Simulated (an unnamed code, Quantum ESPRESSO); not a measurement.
# Mode couplings of CdAg in the L10 ordering in a second program, part 4 of 5

Each step names its level of theory.

So far, highest frequency, solved or plainly interpolated (cm⁻¹): step 4 (second program, linear response: Gaussian smearing of 0.2 eV) 150; step 5 (electron–phonon run: Gaussian smearing of 0.2 eV, PBE) 147. Also coupling constant λ: step 5 0.279. The relaxed cell has a = 3.162, c = 3.888 Å (conventional setting).

The structure was built from a prototype and need not be the compound's stable phase.

### 6. Ground state with pw.x

ph.x needs a tightly converged ground state on the same k mesh; the cell is that of the step before.

This step: DFT PBE, scalar-relativistic, plane waves, GBRV ultrasoft pseudopotentials (Quantum ESPRESSO 7.5).

File pw.in:

```
&CONTROL
  calculation = 'scf'
  prefix      = 'x'
  outdir      = './tmp'
  pseudo_dir  = './pseudo'
  tprnfor     = .true.
  tstress     = .true.
/
&SYSTEM
  ibrav       = 6
  celldm(1)   = 5.97489836
  celldm(3)   = 1.22954063
  nat         = 2
  ntyp        = 2
  ecutwfc     = 45.0
  ecutrho     = 360.0
  occupations = 'smearing'
  smearing    = 'gaussian'
  degauss     = 0.01469973
  nbnd        = 26
/
&ELECTRONS
  conv_thr    = 1.0d-11
  mixing_beta = 0.5
/
ATOMIC_SPECIES
 Ag    107.8682  Ag.upf
 Cd    112.4140  Cd.upf
ATOMIC_POSITIONS crystal
 Ag     0.000000000   0.000000000   0.000000000
 Cd     0.500000000   0.500000000   0.500000000
K_POINTS automatic
 10 10 8 0 0 0
```

The mesh is denser.

Launch:

```
> OMP_NUM_THREADS=1 mpirun -n 4 pw.x -nk 4 -in pw.in > pw.x.log
```

The program printed:

```text
[banner, memory and clock lines left out]
Program PWSCF v.7.5

     G-vector sticks info

     bravais-lattice index     =            6
     lattice parameter (alat)  =       5.9749  a.u.
     unit-cell volume          =     262.2614 (a.u.)^3
     number of atoms/cell      =            2
     number of atomic types    =            2
     number of electrons       =        31.00
     number of Kohn-Sham states=           26
     kinetic-energy cutoff     =      45.0000  Ry
     charge density cutoff     =     360.0000  Ry
     scf convergence threshold =      1.0E-11
     mixing beta               =       0.5000
     number of iterations used =            8  plain     mixing
     Exchange-correlation= SLA  PW   PBE  PBE
                           (   1   4   3   4   0   0   0)

     celldm(1)=   5.974898  celldm(2)=   0.000000  celldm(3)=   1.229541
     celldm(4)=   0.000000  celldm(5)=   0.000000  celldm(6)=   0.000000

     crystal axes: (cart. coord. in units of alat)
               a(1) = (   1.000000   0.000000   0.000000 )
               a(2) = (   0.000000   1.000000   0.000000 )
               a(3) = (   0.000000   0.000000   1.229541 )

     reciprocal axes: (cart. coord. in units 2 pi/alat)
               b(1) = (  1.000000  0.000000  0.000000 )
               b(2) = (  0.000000  1.000000  0.000000 )
               b(3) = (  0.000000  0.000000  0.813312 )

     PseudoPot. # 1 for Ag read from file:
     ./pseudo/Ag.upf
     Pseudo is Ultrasoft + core correction, Zval = 19.0
     Using radial grid of  887 points,  6 beta functions with:
                l(1) =   0
                l(2) =   0
                l(3) =   1
                l(4) =   1
                l(5) =   2
                l(6) =   2
     Q(r) pseudized with  6 coefficients,  rinner =    1.300   1.300   1.300
                                                       1.300   1.300

     PseudoPot. # 2 for Cd read from file:
     ./pseudo/Cd.upf
     Pseudo is Ultrasoft + core correction, Zval = 12.0
     Using radial grid of  889 points,  6 beta functions with:
                l(1) =   0
                l(2) =   0
                l(3) =   1
                l(4) =   1
                l(5) =   2
                l(6) =   2
     Q(r) pseudized with  6 coefficients,  rinner =    1.000   1.000   1.000
                                                       1.000   1.000

     atomic species   valence    mass     pseudopotential
     Ag               19.00   107.86820     Ag( 1.00)
     Cd               12.00   112.41400     Cd( 1.00)

     16 Sym. Ops., with inversion, found

   Cartesian axes

     site n.     atom                  positions (alat units)
         1        Ag     tau(   1) = (   0.0000000   0.0000000   0.0000000  )
         2        Cd     tau(   2) = (   0.5000000   0.5000000   0.6147703  )

     number of k points=   105  Gaussian smearing, width (Ry)=  0.0147

     Number of k-points >= 100: set verbosity='high' to print them.

     Dense  grid:    30189 G-vectors     FFT dimensions: (  40,  40,  45)

     Smooth grid:    10715 G-vectors     FFT dimensions: (  25,  25,  32)

     Initial potential from superposition of free atoms

     starting charge      29.9999, renormalised to      31.0000

     negative rho (up, down):  2.250E-02 0.000E+00
     Starting wfcs are   22 randomized atomic wfcs +    4 random wfcs

     Self-consistent Calculation

     iteration #  1     ecut=    45.00 Ry     beta= 0.50
     Davidson diagonalization with overlap
     ethr =  1.00E-02,  avg # of iterations =  5.3

     negative rho (up, down):  2.233E-02 0.000E+00

     total energy              =    -408.71910831 Ry
     estimated scf accuracy    <       3.43880803 Ry

     iteration #  2     ecut=    45.00 Ry     beta= 0.50
     Davidson diagonalization with overlap
     ethr =  1.00E-02,  avg # of iterations =  2.0

     negative rho (up, down):  2.182E-02 0.000E+00

     total energy              =    -410.13983660 Ry
     estimated scf accuracy    <       1.91657140 Ry

     iteration #  3     ecut=    45.00 Ry     beta= 0.50
     Davidson diagonalization with overlap
     ethr =  6.18E-03,  avg # of iterations =  1.9

     negative rho (up, down):  2.203E-02 0.000E+00

     total energy              =    -410.34586417 Ry
     estimated scf accuracy    <       0.09349916 Ry

     iteration #  4     ecut=    45.00 Ry     beta= 0.50
     Davidson diagonalization with overlap
     ethr =  3.02E-04,  avg # of iterations =  2.1

     negative rho (up, down):  2.208E-02 0.000E+00

     total energy              =    -410.35688995 Ry
     estimated scf accuracy    <       0.00367339 Ry

     iteration #  5     ecut=    45.00 Ry     beta= 0.50
     Davidson diagonalization with overlap
     ethr =  1.18E-05,  avg # of iterations =  4.2

     negative rho (up, down):  2.215E-02 0.000E+00

     total energy              =    -410.35799119 Ry
     estimated scf accuracy    <       0.00045759 Ry

     iteration #  6     ecut=    45.00 Ry     beta= 0.50
     Davidson diagonalization with overlap
     ethr =  1.48E-06,  avg # of iterations =  4.4

     negative rho (up, down):  2.220E-02 0.000E+00

     total energy              =    -410.35807345 Ry
     estimated scf accuracy    <       0.00002196 Ry

     iteration #  7     ecut=    45.00 Ry     beta= 0.50
     Davidson diagonalization with overlap
     ethr =  7.08E-08,  avg # of iterations =  2.0

     negative rho (up, down):  2.221E-02 0.000E+00

     total energy              =    -410.35807654 Ry
     estimated scf accuracy    <       0.00000185 Ry

     iteration #  8     ecut=    45.00 Ry     beta= 0.50
     Davidson diagonalization with overlap
     ethr =  5.96E-09,  avg # of iterations =  2.6

     negative rho (up, down):  2.221E-02 0.000E+00

     total energy              =    -410.35807668 Ry
     estimated scf accuracy    <       0.00000034 Ry

     iteration #  9     ecut=    45.00 Ry     beta= 0.50
     Davidson diagonalization with overlap
     ethr =  1.08E-09,  avg # of iterations =  2.3

     negative rho (up, down):  2.222E-02 0.000E+00

     total energy              =    -410.35807674 Ry
     estimated scf accuracy    <          3.6E-09 Ry

     iteration # 10     ecut=    45.00 Ry     beta= 0.50
     Davidson diagonalization with overlap
     ethr =  1.15E-11,  avg # of iterations =  4.9

     negative rho (up, down):  2.222E-02 0.000E+00

     total energy              =    -410.35807675 Ry
     estimated scf accuracy    <          2.1E-10 Ry

     iteration # 11     ecut=    45.00 Ry     beta= 0.50
     Davidson diagonalization with overlap
     ethr =  6.90E-13,  avg # of iterations =  2.5

     negative rho (up, down):  2.222E-02 0.000E+00

     total energy              =    -410.35807675 Ry
     estimated scf accuracy    <          1.2E-11 Ry

     iteration # 12     ecut=    45.00 Ry     beta= 0.50
     Davidson diagonalization with overlap
     ethr =  1.00E-13,  avg # of iterations =  1.7

     negative rho (up, down):  2.222E-02 0.000E+00

     End of self-consistent calculation

     Number of k-points >= 100: set verbosity='high' to print the bands.

     the Fermi energy is    14.1600 ev

!    total energy              =    -410.35807675 Ry
     estimated scf accuracy    <          9.8E-13 Ry
     smearing contrib. (-TS)   =      -0.00074568 Ry
     internal energy E=F+TS    =    -410.35733107 Ry

     The total energy is F=E-TS. E is the sum of the following terms:
     one-electron contribution =    -164.12466057 Ry
     hartree contribution      =     102.73630962 Ry
     xc contribution           =     -68.35654028 Ry
     ewald contribution        =    -280.61243984 Ry

     convergence has been achieved in  12 iterations

     negative rho (up, down):  2.222E-02 0.000E+00

     Forces acting on atoms (cartesian axes, Ry/au):

     atom    1 type  1   force =     0.00000000    0.00000000    0.00000000
     atom    2 type  2   force =     0.00000000    0.00000000    0.00000000

     Total force =     0.000000     Total SCF correction =     0.000000

     Computing stress (Cartesian axis) and pressure

     negative rho (up, down):  2.222E-02 0.000E+00
          total   stress  (Ry/bohr**3)                   (kbar)     P=       -3.49
  -0.00002399   0.00000000   0.00000000           -3.53        0.00        0.00
   0.00000000  -0.00002399   0.00000000            0.00       -3.53        0.00
   0.00000000   0.00000000  -0.00002314            0.00        0.00       -3.40

     XML data file, charge density, pseudopotentials, collected wavefunctions
```

Numbers from this step:

```
pressure : -0.3487 GPa
```

With these potentials, mesh and smearing the cell is at -0.35 GPa.

(Continued in part 5 of 5.)

[Logs are printed without paths, hosts, clocks, repeated set-up lines and the standing remarks that a program may print on its own settings, such as how far it seeks lower states.]

[Hosts, paths, dates, database ids (printed as entryN), source tags and the programs' standing remarks are cut or masked in the printed files.]
